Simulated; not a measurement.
Level of theory: DFT PBE, scalar-relativistic, plane waves, PAW. Cutoff 420 eV, Γ-centred meshes of about 0.25 Å⁻¹ or finer for metals and 0.3 Å⁻¹ for insulators (2π included), Gaussian smearing. No spin polarisation.

This relaxed Ge4MoPt cell comes from a structure search over trial cells.

```cif
data_structure
_symmetry_space_group_name_H-M 'P 1'
_symmetry_Int_Tables_number 1
_cell_length_a 7.2174
_cell_length_b 3.5354
_cell_length_c 8.0625
_cell_angle_alpha 90.000
_cell_angle_beta 95.886
_cell_angle_gamma 90.000
_cell_volume 204.64
loop_
_atom_site_label
_atom_site_type_symbol
_atom_site_fract_x
_atom_site_fract_y
_atom_site_fract_z
_atom_site_occupancy
Ge1 Ge 0.25237 0.75000 0.50799 1
Ge2 Ge 0.94915 0.75000 0.32170 1
Ge3 Ge 0.74763 0.25000 0.49201 1
Ge4 Ge 0.05085 0.25000 0.67830 1
Ge5 Ge 0.13862 0.25000 0.08694 1
Ge6 Ge 0.52178 0.25000 0.86901 1
Ge7 Ge 0.86138 0.75000 0.91306 1
Ge8 Ge 0.47822 0.75000 0.13098 1
Mo1 Mo 0.23557 0.75000 0.85513 1
Mo2 Mo 0.76443 0.25000 0.14488 1
Pt1 Pt 0.41617 0.25000 0.34215 1
Pt2 Pt 0.58383 0.75000 0.65785 1
```

Question: Is this structure dynamically stable?

Answer: As far as tested, yes. The phonons on a 1×2×1 q mesh of the computed 12-atom cell show no imaginary mode. (Phonon run: 4×10×4 k mesh, Gaussian smearing of 0.10 eV.) After random moves of the atoms it relaxes back. The optical modes at Γ run from 62 to 276 cm⁻¹. Ge on its first site has 1 Ge at 2.52 Å, 3 Pt at 2.57–2.58 Å, 2 Ge at 2.75 Å and 1 Mo at 2.81 Å; around Ge on its second site lie 1 Ge at 2.52 Å, 2 Mo at 2.56 Å, 2 Ge at 2.75 Å and 2 Ge at 3.02 Å; around Mo lie 9 Ge at 2.56–2.81 Å and 1 Pt at 3.11 Å; around Pt lie 6 Ge at 2.53–2.72 Å and 1 Mo at 3.11 Å; 2 more sites not described.

Spin–orbit coupling, which can matter for Pt, is left out. Phonons of metals hang on the k mesh and the smearing.

Wall times, where recorded: PBE cell relaxation (12 atoms), 6.8 min on one thread; PBE phonon run, 46 min on 3 threads. They ran on Intel Xeon at 2.7 GHz. Launch command of the longer: `dft run input.yaml --threads 3 --pin off --max-ram 7680MiB --backend cpu --events-out ev --progress --plain --runs-dir out`. This isn't a like-for-like benchmark. The hosts were shared with other jobs. The program was a development build.
